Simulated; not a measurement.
Mg5CdSe6: rattling a relaxed structure

The structure comes from a generated guess, relaxed at this level; another structure or a mixture of phases may lie lower.

Theory: DFT PBE, scalar-relativistic, plane waves, PAW. Plane waves to 420 eV, a k mesh through Γ of 6×6×2 on the computed 12-atom cell and Gaussian smearing (0.02 eV); no spin polarisation.

The cell below (12 atoms, space group P-4m2 (No. 115)) is relaxed within its symmetry.

```xyz
12
Lattice="4.2701 0.0000 0.0000 0.0000 4.2701 0.0000 0.0000 0.0000 18.0273" Properties=species:S:1:pos:R:3 pbc="T T T"
Mg    0.0000    0.0000   11.9807
Mg    2.1350    2.1350   14.9487
Mg    2.1350    2.1350    3.0786
Mg    0.0000    0.0000    6.0466
Mg    2.1350    2.1350    9.0137
Cd    0.0000    0.0000    0.0000
Se    2.1350    0.0000   13.4647
Se    0.0000    2.1350   16.4202
Se    2.1350    0.0000    1.6071
Se    0.0000    2.1350    4.5626
Se    2.1350    0.0000    7.5301
Se    0.0000    2.1350   10.4972
```

For the test it was strained at random (σ = 1.5 % a component), the atoms were moved at random (σ = 0.10 Å), and all was relaxed again on a coarse 4×4×1 mesh (in the run’s order of axes) with 0.10 eV smearing, with no symmetry imposed.

Problem. What happens?

Solution. It returns, within 1 meV/atom of the unmoved cell on that mesh and with the same symmetry when read at 0.1 Å (C2 at 0.01 Å, so small strains and shifts remain). No instability shows in this cell; modes of other wave vectors, which need another repeat, aren't tested.

Wall time of the runs with 12 atoms in the input, where recorded: PBE single point, 24 s; PBE cell relaxation (2 runs), 4.7 to 6 min each. They ran on one thread of Intel Xeon at 2.5 GHz (Skylake/Cascade Lake). Launch command: `dft run input.yaml --threads 1 --pin off --max-ram 2560MiB --backend cpu --events-out ev --progress --plain --runs-dir out`. The times give a sense of scale, and aren't a controlled comparison. The hosts were shared, and the program was a development build.
